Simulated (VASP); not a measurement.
# MnSb: energy against the angle between moments

MnSb, P6_3/mmc (no. 194), 4 atoms in the cell. PBEsol, DFT+U, constrained local moments; PAW potentials Sb, Mn_pv (PBE set).

I_CONSTRAINED_M: 4; LAMBDA: 10; U: 5 eV on Mn d; LDAUTYPE: 2.

## Input

INCAR.step1:
```
  ALGO = All
  AMIX = 0.2
  AMIX_MAG = 0.8
  BMIX = 1E-4
  BMIX_MAG = 1E-4
  EDIFF = 1E-4
  ENCUT = 450
  GGA = PS
  GGA_COMPAT = F
  ISMEAR = 0
  ISYM = -1
  I_CONSTRAINED_M = 4
  LAMBDA = 1.0
  LASPH = T
  LCHARG = T
  LDAU = T
  LDAUJ = 0 0
  LDAUL = -1 2
  LDAUPRINT = 1
  LDAUTYPE = 2
  LDAUU = 0 5
  LMAXMIX = 4
  LNONCOLLINEAR = T
  LORBIT = 11
  LREAL = F
  LWAVE = T
  MAGMOM = 0 0 0 0 0 0 5 0 0 5 0 0
  M_CONSTR = 0 0 0 0 0 0 5 0 0 5 0 0
  NBANDS = 54
  NELM = 200
  PREC = Accurate
  RWIGS = 1.39 1.39
  SIGMA = 0.05
```

INCAR.step2, as INCAR.step1 but for:
```
- EDIFF = 1E-4
- LAMBDA = 1.0
- LCHARG = T
- LWAVE = T
+ EDIFF = 1E-6
+ ICHARG = 1
+ ISTART = 1
+ LAMBDA = 10
+ LCHARG = F
+ LWAVE = F
```

INCAR.step3, as INCAR.step2 but for:
```
- EDIFF = 1E-6
- ICHARG = 1
- ISTART = 1
- LAMBDA = 10
- LCHARG = F
- LWAVE = F
- MAGMOM = 0 0 0 0 0 0 5 0 0 5 0 0
- M_CONSTR = 0 0 0 0 0 0 5 0 0 5 0 0
+ EDIFF = 1E-4
+ LAMBDA = 1.0
+ LCHARG = T
+ LWAVE = T
+ MAGMOM = 0 0 0 0 0 0 4.8296 1.2941 0 4.8296 -1.2941 0
+ M_CONSTR = 0 0 0 0 0 0 4.8296 1.2941 0 4.8296 -1.2941 0
```

INCAR.step4, as INCAR.step3 but for:
```
- EDIFF = 1E-4
- LAMBDA = 1.0
- LCHARG = T
- LWAVE = T
+ EDIFF = 1E-6
+ ICHARG = 1
+ ISTART = 1
+ LAMBDA = 10
+ LCHARG = F
+ LWAVE = F
```

INCAR.step5:
```
  ALGO = All
  AMIX = 0.2
  AMIX_MAG = 0.8
  BMIX = 1E-4
  BMIX_MAG = 1E-4
  EDIFF = 1E-4
  ENCUT = 450
  GGA = PS
  GGA_COMPAT = F
  ISMEAR = 0
  ISYM = -1
  I_CONSTRAINED_M = 4
  LAMBDA = 1.0
  LASPH = T
  LCHARG = T
  LDAU = T
  LDAUJ = 0 0
  LDAUL = -1 2
  LDAUPRINT = 1
  LDAUTYPE = 2
  LDAUU = 0 5
  LMAXMIX = 4
  LNONCOLLINEAR = T
  LORBIT = 11
  LREAL = F
  LWAVE = T
  MAGMOM = 0 0 0 0 0 0 4.3301 2.5 0 4.3301 -2.5 0
  M_CONSTR = 0 0 0 0 0 0 4.3301 2.5 0 4.3301 -2.5 0
  NBANDS = 54
  NELM = 200
  PREC = Accurate
  RWIGS = 1.39 1.39
  SIGMA = 0.05
```

INCAR.step6, as INCAR.step5 but for:
```
- EDIFF = 1E-4
- LAMBDA = 1.0
- LCHARG = T
- LWAVE = T
+ EDIFF = 1E-6
+ ICHARG = 1
+ ISTART = 1
+ LAMBDA = 10
+ LCHARG = F
+ LWAVE = F
```

INCAR.step7:
```
  ALGO = All
  AMIX = 0.2
  AMIX_MAG = 0.8
  BMIX = 1E-4
  BMIX_MAG = 1E-4
  EDIFF = 1E-4
  ENCUT = 450
  GGA = PS
  GGA_COMPAT = F
  ISMEAR = 0
  ISYM = -1
  I_CONSTRAINED_M = 4
  LAMBDA = 1.0
  LASPH = T
  LCHARG = T
  LDAU = T
  LDAUJ = 0 0
  LDAUL = -1 2
  LDAUPRINT = 1
  LDAUTYPE = 2
  LDAUU = 0 5
  LMAXMIX = 4
  LNONCOLLINEAR = T
  LORBIT = 11
  LREAL = F
  LWAVE = T
  MAGMOM = 0 0 0 0 0 0 3.5355 3.5355 0 3.5355 -3.5355 0
  M_CONSTR = 0 0 0 0 0 0 3.5355 3.5355 0 3.5355 -3.5355 0
  NBANDS = 54
  NELM = 200
  PREC = Accurate
  RWIGS = 1.39 1.39
  SIGMA = 0.05
```

INCAR.step8, as INCAR.step7 but for:
```
- EDIFF = 1E-4
- LAMBDA = 1.0
- LCHARG = T
- LWAVE = T
+ EDIFF = 1E-6
+ ICHARG = 1
+ ISTART = 1
+ LAMBDA = 10
+ LCHARG = F
+ LWAVE = F
```

INCAR.step9:
```
  ALGO = All
  AMIX = 0.2
  AMIX_MAG = 0.8
  BMIX = 1E-4
  BMIX_MAG = 1E-4
  EDIFF = 1E-4
  ENCUT = 450
  GGA = PS
  GGA_COMPAT = F
  ISMEAR = 0
  ISYM = -1
  I_CONSTRAINED_M = 4
  LAMBDA = 1.0
  LASPH = T
  LCHARG = T
  LDAU = T
  LDAUJ = 0 0
  LDAUL = -1 2
  LDAUPRINT = 1
  LDAUTYPE = 2
  LDAUU = 0 5
  LMAXMIX = 4
  LNONCOLLINEAR = T
  LORBIT = 11
  LREAL = F
  LWAVE = T
  MAGMOM = 0 0 0 0 0 0 2.5 4.3301 0 2.5 -4.3301 0
  M_CONSTR = 0 0 0 0 0 0 2.5 4.3301 0 2.5 -4.3301 0
  NBANDS = 54
  NELM = 200
  PREC = Accurate
  RWIGS = 1.39 1.39
  SIGMA = 0.05
```

INCAR.step10, as INCAR.step9 but for:
```
- EDIFF = 1E-4
- LAMBDA = 1.0
- LCHARG = T
- LWAVE = T
+ EDIFF = 1E-6
+ ICHARG = 1
+ ISTART = 1
+ LAMBDA = 10
+ LCHARG = F
+ LWAVE = F
```

INCAR.step11:
```
  ALGO = All
  AMIX = 0.2
  AMIX_MAG = 0.8
  BMIX = 1E-4
  BMIX_MAG = 1E-4
  EDIFF = 1E-4
  ENCUT = 450
  GGA = PS
  GGA_COMPAT = F
  ISMEAR = 0
  ISYM = -1
  I_CONSTRAINED_M = 4
  LAMBDA = 1.0
  LASPH = T
  LCHARG = T
  LDAU = T
  LDAUJ = 0 0
  LDAUL = -1 2
  LDAUPRINT = 1
  LDAUTYPE = 2
  LDAUU = 0 5
  LMAXMIX = 4
  LNONCOLLINEAR = T
  LORBIT = 11
  LREAL = F
  LWAVE = T
  MAGMOM = 0 0 0 0 0 0 1.2941 4.8296 0 1.2941 -4.8296 0
  M_CONSTR = 0 0 0 0 0 0 1.2941 4.8296 0 1.2941 -4.8296 0
  NBANDS = 54
  NELM = 200
  PREC = Accurate
  RWIGS = 1.39 1.39
  SIGMA = 0.05
```

INCAR.step12, as INCAR.step11 but for:
```
- EDIFF = 1E-4
- LAMBDA = 1.0
- LCHARG = T
- LWAVE = T
+ EDIFF = 1E-6
+ ICHARG = 1
+ ISTART = 1
+ LAMBDA = 10
+ LCHARG = F
+ LWAVE = F
```

INCAR.step13:
```
  ALGO = All
  AMIX = 0.2
  AMIX_MAG = 0.8
  BMIX = 1E-4
  BMIX_MAG = 1E-4
  EDIFF = 1E-4
  ENCUT = 450
  GGA = PS
  GGA_COMPAT = F
  ISMEAR = 0
  ISYM = -1
  I_CONSTRAINED_M = 4
  LAMBDA = 1.0
  LASPH = T
  LCHARG = T
  LDAU = T
  LDAUJ = 0 0
  LDAUL = -1 2
  LDAUPRINT = 1
  LDAUTYPE = 2
  LDAUU = 0 5
  LMAXMIX = 4
  LNONCOLLINEAR = T
  LORBIT = 11
  LREAL = F
  LWAVE = T
  MAGMOM = 0 0 0 0 0 0 0 5 0 0 -5 0
  M_CONSTR = 0 0 0 0 0 0 0 5 0 0 -5 0
  NBANDS = 54
  NELM = 200
  PREC = Accurate
  RWIGS = 1.39 1.39
  SIGMA = 0.05
```

INCAR.step14, as INCAR.step13 but for:
```
- EDIFF = 1E-4
- LAMBDA = 1.0
- LCHARG = T
- LWAVE = T
+ EDIFF = 1E-6
+ ICHARG = 1
+ ISTART = 1
+ LAMBDA = 10
+ LCHARG = F
+ LWAVE = F
```

KPOINTS:
```
k-points
0
Gamma
  5 5 3
```

POSCAR:
```
MnSb
1.0
    4.1500000000      0.0000000000      0.0000000000
   -2.0750000000      3.5940054257      0.0000000000
    0.0000000000      0.0000000000      5.7800000000
Sb Mn
2 2
Direct
    0.6666666667      0.3333333333      0.7500000000
    0.3333333333      0.6666666667      0.2500000000
    0.0000000000      0.0000000000      0.5000000000
    0.0000000000      0.0000000000      0.0000000000
```

Commands (each step's output is kept before the next begins):
```
cat potpaw_PBE.64/Sb/POTCAR potpaw_PBE.64/Mn_pv/POTCAR > POTCAR
cp INCAR.step1 INCAR
mpirun -np 4 vasp_ncl > vasp.out
cp INCAR.step2 INCAR
mpirun -np 4 vasp_ncl > vasp.out
rm WAVECAR CHGCAR CHG
cp INCAR.step3 INCAR
mpirun -np 4 vasp_ncl > vasp.out
cp INCAR.step4 INCAR
mpirun -np 4 vasp_ncl > vasp.out
rm WAVECAR CHGCAR CHG
cp INCAR.step5 INCAR
mpirun -np 4 vasp_ncl > vasp.out
cp INCAR.step6 INCAR
mpirun -np 4 vasp_ncl > vasp.out
rm WAVECAR CHGCAR CHG
cp INCAR.step7 INCAR
mpirun -np 4 vasp_ncl > vasp.out
cp INCAR.step8 INCAR
mpirun -np 4 vasp_ncl > vasp.out
rm WAVECAR CHGCAR CHG
cp INCAR.step9 INCAR
mpirun -np 4 vasp_ncl > vasp.out
cp INCAR.step10 INCAR
mpirun -np 4 vasp_ncl > vasp.out
rm WAVECAR CHGCAR CHG
cp INCAR.step11 INCAR
mpirun -np 4 vasp_ncl > vasp.out
cp INCAR.step12 INCAR
mpirun -np 4 vasp_ncl > vasp.out
rm WAVECAR CHGCAR CHG
cp INCAR.step13 INCAR
mpirun -np 4 vasp_ncl > vasp.out
cp INCAR.step14 INCAR
mpirun -np 4 vasp_ncl > vasp.out
```

## Result

- Bilinear coupling (meV per cell): 114.7
- Biquadratic coupling (meV per cell): -26.7

Energy by angle between the two moments, penalty taken off:

| Angle set | Angle reached | Energy (meV per cell) | Penalty (meV) | Moment in the sphere (muB) |
|---|---|---|---|---|
| 0 | 0.0 | 0.0 | 0.00 | 4.29 |
| 30 | 30.0 | -1.4 | 0.02 | 4.28 |
| 60 | 59.8 | 27.3 | 0.28 | 4.26 |
| 90 | 89.9 | 88.0 | 0.30 | 4.28 |
| 120 | 119.7 | 144.4 | 0.59 | 4.29 |
| 150 | 149.9 | 205.8 | 0.08 | 4.31 |
| 180 | 180.0 | 221.0 | 0.00 | 4.33 |

DFT+U with 5 eV on Mn d.

The fit is E = E0 - J cos(angle) - B cos(angle)^2.

VASP 6.6.1 took 2284 s on 4 cores (Intel Xeon Platinum 8488C (Sapphire Rapids)), a shared host.
